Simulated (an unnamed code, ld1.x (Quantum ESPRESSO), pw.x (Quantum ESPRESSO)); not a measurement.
P: does the TM potential hold in the solid?

ld1.x (Quantum ESPRESSO) 7.5 input, shortened:

```
&input
   title='P', zed=15., rel=1, dft='PBESOL', iswitch=3,
   config='[Ne] 3s2 3p2.5 3d-2'
 /
 &inputp
   pseudotype=2, tm=.true., lloc=-1, rcloc=1.80,
   nlcc=.false.
 /
3
3S  1  0   2.00   0.00  1.40  1.40  0.0
3P  2  1   2.50   0.00  2.00  2.00  0.0
3D  3  2  -2.00   0.50  1.50  1.50  0.0
 &test
   configts(1)='3s2 3p2.5'
 /
```

Crystal test: diamond P in pw.x 7.5, no spin, 9³ k-points, Fermi–Dirac smearing 0.01 Ry, cutoffs 60/240 Ry. The lattice is a test structure that the element need not adopt, and mesh and smearing are coarse.

pw.x input:

```
&control
  calculation='scf', prefix='x', pseudo_dir='./', outdir='./tmp', tstress=.true., disk_io='none'
/
&system
  ibrav=0, nat=2, ntyp=1, ecutwfc=60, ecutrho=240, nbnd=12,
  occupations='smearing', smearing='fd', degauss=0.01
/
&electrons
  conv_thr=1e-09, mixing_beta=0.4, electron_maxstep=70
/
ATOMIC_SPECIES
P 1.0 P.UPF
CELL_PARAMETERS angstrom
  0.00000000 2.69390486 2.69390486
  2.69390486 0.00000000 2.69390486
  2.69390486 2.69390486 0.00000000
ATOMIC_POSITIONS crystal
P 0.0000 0.0000 0.0000
P 0.2500 0.2500 0.2500
K_POINTS automatic
9 9 9 0 0 0
```

```bash
pw.x < P.scf.in > P.scf.out
```

Task: How does the run end?

Result: It converges; the pressure is -0.46 GPa against -0.20 GPa from all-electron LAPW.  The log shows:

```
     charge density cutoff     =     240.0000  Ry
     scf convergence threshold =      1.0E-09
     Exchange-correlation= PBESOL
     number of k points=    35  Fermi-Dirac smearing, width (Ry)=  0.0100
     iteration #  1     ecut=    60.00 Ry     beta= 0.40
     total energy              =     -26.33709433 Ry
     estimated scf accuracy    <       0.03301264 Ry
     iteration #  2     ecut=    60.00 Ry     beta= 0.40
     total energy              =     -26.33518436 Ry
     estimated scf accuracy    <       0.00835264 Ry
     iteration #  3     ecut=    60.00 Ry     beta= 0.40
     total energy              =     -26.33570762 Ry
     estimated scf accuracy    <       0.00023401 Ry
     iteration #  4     ecut=    60.00 Ry     beta= 0.40
     total energy              =     -26.33573404 Ry
     estimated scf accuracy    <       0.00000044 Ry
     iteration #  5     ecut=    60.00 Ry     beta= 0.40
     total energy              =     -26.33573515 Ry
     estimated scf accuracy    <       0.00000019 Ry
     iteration #  6     ecut=    60.00 Ry     beta= 0.40
     total energy              =     -26.33573513 Ry
     estimated scf accuracy    <       0.00000011 Ry
     iteration #  7     ecut=    60.00 Ry     beta= 0.40
     total energy              =     -26.33573513 Ry
     estimated scf accuracy    <          5.2E-09 Ry
     iteration #  8     ecut=    60.00 Ry     beta= 0.40
     the Fermi energy is     7.3574 ev
!    total energy              =     -26.33573513 Ry
     estimated scf accuracy    <          5.2E-10 Ry
     smearing contrib. (-TS)   =      -0.00624502 Ry
     The total energy is F=E-TS. E is the sum of the following terms:
     one-electron contribution =       4.38975482 Ry
     hartree contribution      =       2.34222508 Ry
     xc contribution           =      -6.60757767 Ry
     ewald contribution        =     -26.45389234 Ry
     convergence has been achieved in   8 iterations
          total   stress  (Ry/bohr**3)                   (kbar)     P=       -4.61
     Message from routine punch:
     Nothing written, as per user request (disk_io='none')
```

One of the runs behind this needed 14 s of wall time on one thread (processor not recorded).
